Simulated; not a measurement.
Kick test of a cell of Nb₂MoS₆

It was reached by relaxing an invented guess, and it needn't be the stable form of this composition.

These are results of DFT PBE, scalar-relativistic, plane waves, PAW, not measurements. Cutoff 420 eV; k points 12×12×2 on the computed 9-atom cell (Γ-centred); Gaussian smearing, width 0.10 eV; no spin polarisation.

The cell below (9 atoms, space group P-3m1 (No. 164)) is relaxed within its symmetry.

```
CELL_PARAMETERS angstrom
3.32951 0.00000 0.00000
-1.66475 2.88344 0.00000
0.00000 0.00000 19.76512
ATOMIC_POSITIONS crystal
Nb 0.00000 0.00000 0.33133
Nb 0.00000 0.00000 0.66867
Mo 0.00000 0.00000 0.00000
S 0.33333 0.66667 0.07647
S 0.33333 0.66667 0.41037
S 0.33333 0.66667 0.74771
S 0.66667 0.33333 0.25229
S 0.66667 0.33333 0.58963
S 0.66667 0.33333 0.92353
```

For the test it was strained at random (σ = 1.5 % a component), the atoms were moved at random (σ = 0.15 Å), and all was relaxed again on a coarse 6×6×1 mesh (in the run’s order of axes) with 0.20 eV smearing, with no symmetry imposed.

No dispersion correction is applied, so the spacing and binding between layers, chains or molecules are poorly described.

Problem. Does it come back?

Solution. It returns, within 1 meV/atom of the unmoved cell on that mesh and with the same symmetry when read at 0.1 Å (P1 at 0.01 Å, so small strains and shifts remain). So it is stable against the distortions that fit this cell and that this random move excites. Modes that don't fit the cell aren't tested.

Wall times with 9 atoms in the input, where recorded: PBE single point, 5.6 s; PBE cell relaxation (2 runs), 2.8 to 3.5 min each. They ran on one thread of AMD EPYC 7R43 (Zen 3). Launch command: `dft run input.yaml --threads 1 --pin off --max-ram 2560MiB --backend cpu --events-out ev --progress --plain --runs-dir out`. This isn't a like-for-like benchmark. The hosts were shared, so the times are rough. The program was a development build.
